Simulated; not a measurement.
# Calculated field gradients at the nuclei for Ta3N5

The cell is a refined structure from the COD whose atoms were relaxed with PBE, the cell held.

```cif
data_Ta3N5
_symmetry_space_group_name_H-M 'Cmcm'
_symmetry_Int_Tables_number 63
_cell_length_a 3.8862
_cell_length_b 10.2118
_cell_length_c 10.2624
_cell_angle_alpha 90.000
_cell_angle_beta 90.000
_cell_angle_gamma 90.000
loop_
_atom_site_label
_atom_site_type_symbol
_atom_site_symmetry_multiplicity
_atom_site_Wyckoff_symbol
_atom_site_fract_x
_atom_site_fract_y
_atom_site_fract_z
Ta1 Ta 4 c 0.5000 0.6983 0.2500
Ta3 Ta 8 f 0.5000 0.6337 0.5597
N7 N 4 c 0.5000 0.2637 0.2500
N9 N 8 f 0.5000 0.5470 0.1200
N13 N 8 f 0.5000 0.8095 0.0734
```

One atom of each set is listed; the run and its k-mesh use a cell of 16 atoms with edges of 5.46, 5.46, 10.26 Å.

Computed with an electronic-structure code: DFT, PBE, plane waves and PAW, with spin–orbit coupling, 420 eV cutoff, Γ-centred 8×8×3 k-points, Fermi–Dirac smearing 0.02 eV.

C_Q = eQV_zz/h, which is 24.18 MHz for Q = 1 b and V_zz = 10²¹ V/m²; η = (V_xx − V_yy)/V_zz. ν_Q = 3|C_Q|/[2I(2I − 1)].

181Ta: I = 7/2, Q = 3170 mb; ¹⁴N: I = 1, Q = 20.44 mb. Nuclear quadrupole moments: year-2017 set (Pyykkö).

| site | atoms | first shell | C_Q (MHz) | η | ν_Q (MHz) |
| --- | --- | --- | --- | --- | --- |
| Ta1 | 2 | 6 N at 2.04–2.14 Å | -716 | 0.01 | 51.2 |
| Ta3 | 4 | 6 N at 1.95–2.26 Å | 808 | 0.61 | 57.7 |
| N7 | 2 | 4 Ta at 2.05–2.22 Å | 0.400 | 0.15 | 0.600 |
| N9 | 4 | 3 Ta at 1.95–2.05 Å | -1.18 | 0.79 | 1.78 |
| N13 | 4 | 4 Ta at 2.03–2.26 Å | 0.335 | 0.02 | 0.502 |

At this cell the principal stresses reach 5 GPa in size with PBE, which can matter for small gradients. With these PAW files V_zz is typically within 2 to 3 % of all-electron values, but misses above 10 % occur on Ta.

Hardware: 4 threads of Arm Neoverse V2 (aarch64; 8 cores open to the job, memory cap 8.0 GiB, no GPU), a shared host with a load of 0.3 a core. Wall time 2.9 min, CPU time 12 min, peak memory 3.3 GiB.
